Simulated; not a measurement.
**Cd2SeS: balancing the decomposition**

The calculation used DFT PBE, scalar-relativistic, plane waves, PAW. Settings: cutoff 420 eV, Γ-centred meshes spaced at most about 0.3 Å⁻¹ (2π included), Gaussian smearing. No spin polarisation.

The zero of energy is the elements' standard structures at the same level; no fitted shifts are applied.

Temperature and zero-point effects are left out. Weakly bound directions are ill-defined at this level, which has no dispersion term (Cd2SeS R3m). The reference forms of S and Se are held partly by dispersion forces, which this level lacks.

A trial structure of Cd2SeS (reached from: random cell; relaxed: space group R3m (No. 160), a = 4.329 Å, c = 24.918 Å) has a formation energy of -0.422 eV/atom. At its composition the lowest mixture among the elements and 6 reference phases computed alike (others may be missing) consists of these:

```csv
phase,source,ΔE_f (eV/atom)
CdS (P6_3mc),COD,-0.660
CdSe (F-43m),Materials Project,-0.633
```

Question: Write the balanced decomposition and find its energy per atom, per formula unit and per mole of formula units.

Answer: Balancing Cd, Se and S gives Cd2SeS → CdS + CdSe. The left side holds 4 atoms, and the products take 2/4 (CdS) and 2/4 (CdSe) of them. The mixture therefore lies at 2/4 × (-0.660) + 2/4 × (-0.633) = -0.647 eV/atom. The reaction energy is -0.647 − (-0.422) = -0.225 eV/atom. Times 4 atoms that is -0.900 eV per Cd2SeS, and times 96.485 it is -87 kJ per mole of Cd2SeS. Decomposition is downhill, so the trial structure is unstable against this mixture.
